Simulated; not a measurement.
# LuP (zincblende): gap against strain (xy shear, engineering strain (angle))

Zincblende LuP, relaxed with r2SCAN, then strained (xy shear, engineering strain (angle); angles, axes as in the cell below) with the atoms relaxed again within the symmetry that is left. It is cubic, F-43m (No. 216); a = 6.137 Å in the conventional setting, 28.90 Å³ an atom. Lu has 4 P at 2.66 Å; P has 4 Lu at 2.66 Å. Values at 0 K without nuclear motion; spin polarisation is off, and the phase may be a hypothetical one.

```
Lu P
1.0
     0.00000    3.06875    3.06875
     3.06875    0.00000    3.06875
     3.06875    3.06875    0.00000
Lu P
1 1
Cartesian
  0.0000 0.0000 0.0000
  1.5344 1.5344 1.5344
```

Gaps are the least over each mesh (PBE 8×8×8, r2SCAN 8×8×8, HSE06 6×6×6 when unstrained) and the special points, which keep their unstrained names; stress is the change from the unstrained cell, compression positive.

```tsv
strain (%)	gap, PBE (eV)	gap, r2SCAN (eV)	gap, HSE06 (eV)	edges, HSE06	xy stress, r2SCAN (GPa)	energy rise, r2SCAN (meV/atom)
-4.95	1.513	1.812	2.251	X	+0.92	4.0
0.0	1.677	1.984	2.436	X	0.00	0.0
+3.95	1.549	1.850	2.292	X	-0.73	2.6
+4.47	1.531	1.830	2.271	X	-0.83	3.3
```

Spin-orbit coupling is left out.

The meshes of the hybrids are coarse, so their gaps aren't converged to the digits shown.

Wall times with 2 atoms in the input: PBE single point (4 runs), 2.5 to 7.9 s each; r2SCAN single point (4 runs), 6.5 to 22 s each; HSE06 single point (4 runs), 70 s to 2.5 min each. They ran on 2 to 4 threads of Arm Neoverse N1 (where recorded). This isn't a like-for-like benchmark. Some hosts were shared with other jobs. The program was a development build.
